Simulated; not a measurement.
Level of theory: DFT PBE, scalar-relativistic, plane waves, PAW. All cells share a 420 eV cutoff and Γ-centred k meshes spaced about 0.3 Å⁻¹ or finer (0.25 for metals, 2π included). No spin polarisation.

These are static total energies at zero pressure.

Two relaxed structures of PbW₂:

A.

```xyz
6
Lattice="4.2894 0.0000 0.0000 0.0000 4.2894 0.0000 0.0000 0.0000 6.9301" Properties=species:S:1:pos:R:3 pbc="T T T"
Pb    0.0000    2.1447    4.5661
Pb    2.1447    0.0000    2.3639
W     0.0000    0.0000    0.0000
W     2.1447    2.1447    0.0000
W     0.0000    2.1447    1.5172
W     2.1447    0.0000    5.4129
```

B.

```xyz
3
Lattice="3.2129 0.0000 0.0000 -1.6065 2.7825 0.0000 0.0000 0.0000 7.0574" Properties=species:S:1:pos:R:3 pbc="T T T"
Pb    0.0000    0.0000    3.5287
W     0.0000    1.8550    6.2098
W     1.6065    0.9275    0.8476
```

Problem. Which form is favoured at zero pressure, and by what margin per atom?

Solution. A is lower, by 104 meV/atom. A has the Cu2Sb type, space group P4/nmm (No. 129), 21.3 Å³/atom and no gap on its mesh; B has Pb and W ordered on fcc sites, space group P-3m1 (No. 164), 21.0 Å³/atom and no gap. Counting all near atoms (those within 1.25 times the shortest distance at each site; a plus sign parts nearer from farther groups; a slash parts the counts of unlike sites), A has Pb 9+4, W 4+5/4+8 and B has Pb 12, W 3. Even the lower one lies +0.66 eV/atom against the reference forms of the elements (uncorrected), so neither is stable at this level. In A, Pb is surrounded by 9 W at 3.05–3.19 Å; W on a site of symmetry -4m2 is surrounded by 4 W at 2.63 Å, 4 W at 3.03 Å and 4 Pb at 3.19 Å; W on a site of symmetry 4mm is surrounded by 4 W at 2.63 Å and 5 Pb at 3.05–3.15 Å. In B, Pb is surrounded by 6 Pb at 3.21 Å and 6 W at 3.26 Å; W has 3 W at 2.51 Å, 6 W at 3.21 Å and 3 Pb at 3.26 Å. Both come from trial cells of a structure search.

These runs have no spin–orbit coupling, which can matter for Pb and W. With atoms moved at random, A came back. B had no clear such test and can be a saddle point.

Wall time of the runs, where recorded: PBE cell relaxation (2 runs, 3 to 6 atoms), 35 s to 2.7 min each on one thread; PBE phonon run, 8.2 min on 3 threads. They ran on Arm Neoverse V1. Launch command of the longest: `dft run input.yaml --threads 3 --pin off --max-ram 7680MiB --backend cpu --events-out ev --progress --plain --runs-dir out`. The times give a sense of scale, and aren't a controlled comparison. The hosts were shared with other jobs. The program was a development build.
